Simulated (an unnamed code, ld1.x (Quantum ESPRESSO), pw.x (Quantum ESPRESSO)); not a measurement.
# From atom to crystal: TM potential for Os (Z = 76)

```
Element                 : osmium
Generator               : ld1.x (Quantum ESPRESSO) 7.5
Type                    : norm-conserving Troullier–Martins (Kleinman–Bylander form)
Functional              : PBE
Relativity              : scalar-relativistic
Frozen core             : [Xe] 4f14
Valence charge          : 8
Reference configuration : 5d6 6s2 6p0
Partial waves           : 6s (bound): rc 2.50 bohr; 5d (bound): rc 1.60 bohr; 6p (bound, empty): rc 3.90 bohr
Local potential         : the p channel
Core correction         : none
```

Atomic tests: cutoffs needed: 35 Ry and 60 Ry (the cutoffs (Ry, on a coarse ladder) from which the occupation-weighted sum of valence levels, in a spherical-Bessel basis at the reference potential, stays within 10 and 1 mRy of its value at 400 Ry); ghost test: no extra level below or beside the all-electron valence levels (s, d, p, f tested) (spherical-Bessel basis up to 400 Ry, 20 bohr box); configuration tests: 1 of 7 tests not solved or not reliable.

Crystal test: diamond Os in pw.x 7.5, no spin, 8³ k-points, Fermi–Dirac smearing 0.01 Ry, cutoffs 75/300 Ry. The reference is all-electron LAPW (unnamed code) with the same functional, mesh and smearing; V0 and B0 come from Birch–Murnaghan fits to the pressures at five volumes. Errors are pseudo minus all-electron; Δ is the rms difference of the E(V) curves that follow from these fits, minima aligned, over ±6 % about the mean V0. Mesh and smearing are coarse, so the numbers serve the comparison and aren't converged zero-temperature values; the lattice is a test structure that the element need not adopt.

| V (Å³/atom) | P all-electron (GPa) | P pseudo (GPa) |
| --- | --- | --- |
| 20.307 | 12.77 | 39.68 |
| 20.842 | 6.37 | 30.13 |
| 21.376 | 0.80 | 21.84 |
| 21.910 | -4.04 | 14.66 |
| 22.445 | -8.25 | 8.44 |

All-electron: a0 = 5.558 Å (V0 = 21.46 Å³/atom), B0 = 203.7 GPa.

Pseudopotential: mean pressure error (GPa): +21.42. The pressure does not cross zero within the volumes sampled, so no fit is given. The largest radius (3.90 bohr) exceeds half the bond length (2.27 bohr), so the spheres overlap, which is one possible source of error among others. This is a poor potential for the solid. Atomic configuration tests: 1 of 7 tests not solved or not reliable. The logarithmic derivative shows an extra or strongly shifted pseudo pole above the reference energy (s near 1.45 Ry).

Q: At the middle volume, how do free energy and pressure move when the wave cutoff is lowered (ecutrho kept at four times it)?

A:

```json
{"cutoff (Ry)": "34", "shift of F (meV/atom)": "+106.1", "shift of P (GPa)": "-5.92"}
{"cutoff (Ry)": "45", "shift of F (meV/atom)": "+24.3", "shift of P (GPa)": "+0.04"}
{"cutoff (Ry)": "60", "shift of F (meV/atom)": "+7.5", "shift of P (GPa)": "-0.28"}
```

Input at the middle volume:

```
&control
  calculation='scf', prefix='x', pseudo_dir='./', outdir='./tmp', tstress=.true., disk_io='none'
/
&system
  ibrav=0, nat=2, ntyp=1, ecutwfc=75, ecutrho=300, nbnd=16,
  occupations='smearing', smearing='fd', degauss=0.01
/
&electrons
  conv_thr=1e-09, mixing_beta=0.4, electron_maxstep=70
/
ATOMIC_SPECIES
Os 1.0 Os.UPF
CELL_PARAMETERS angstrom
  0.00000000 2.77529283 2.77529283
  2.77529283 0.00000000 2.77529283
  2.77529283 2.77529283 0.00000000
ATOMIC_POSITIONS crystal
Os 0.0000 0.0000 0.0000
Os 0.2500 0.2500 0.2500
K_POINTS automatic
8 8 8 0 0 0
```

```bash
pw.x < Os.scf.in > Os.scf.out
```

Lines of the output:

```
Message from routine setup:
     using ibrav=0 with symmetry is DISCOURAGED, use correct ibrav instead
     lattice parameter (alat)  =       7.4169  a.u.
     unit-cell volume          =     288.5048 (a.u.)^3
     number of electrons       =        16.00
     number of Kohn-Sham states=           16
     kinetic-energy cutoff     =      75.0000  Ry
     charge density cutoff     =     300.0000  Ry
     scf convergence threshold =      1.0E-09
     Exchange-correlation= PBE
     number of k points=    29  Fermi-Dirac smearing, width (Ry)=  0.0100
     iteration #  1     ecut=    75.00 Ry     beta= 0.40
     total energy              =     -60.86394461 Ry
     estimated scf accuracy    <       0.03409897 Ry
     iteration #  2     ecut=    75.00 Ry     beta= 0.40
     total energy              =     -60.86302185 Ry
     estimated scf accuracy    <       0.00789841 Ry
     iteration #  3     ecut=    75.00 Ry     beta= 0.40
     total energy              =     -60.86320535 Ry
     estimated scf accuracy    <       0.00056663 Ry
     iteration #  4     ecut=    75.00 Ry     beta= 0.40
     total energy              =     -60.86323554 Ry
     estimated scf accuracy    <       0.00000335 Ry
     iteration #  5     ecut=    75.00 Ry     beta= 0.40
     total energy              =     -60.86323596 Ry
     estimated scf accuracy    <       0.00000016 Ry
     iteration #  6     ecut=    75.00 Ry     beta= 0.40
     total energy              =     -60.86323598 Ry
     estimated scf accuracy    <          1.9E-09 Ry
     iteration #  7     ecut=    75.00 Ry     beta= 0.40
     the Fermi energy is    11.0892 ev
!    total energy              =     -60.86323598 Ry
     estimated scf accuracy    <          1.1E-10 Ry
     smearing contrib. (-TS)   =      -0.00731109 Ry
     The total energy is F=E-TS. E is the sum of the following terms:
     one-electron contribution =       9.28215112 Ry
     hartree contribution      =       8.08441361 Ry
     xc contribution           =     -12.48653306 Ry
     ewald contribution        =     -65.73595657 Ry
     convergence has been achieved in   7 iterations
          total   stress  (Ry/bohr**3)                   (kbar)     P=      218.43
     Message from routine punch:
     Nothing written, as per user request (disk_io='none')
```

The run at the middle volume (29 k-points, 7 iterations) took about 25 s on one core of a shared host (Neoverse-V1, 32 threads, 247 GiB, load 28).
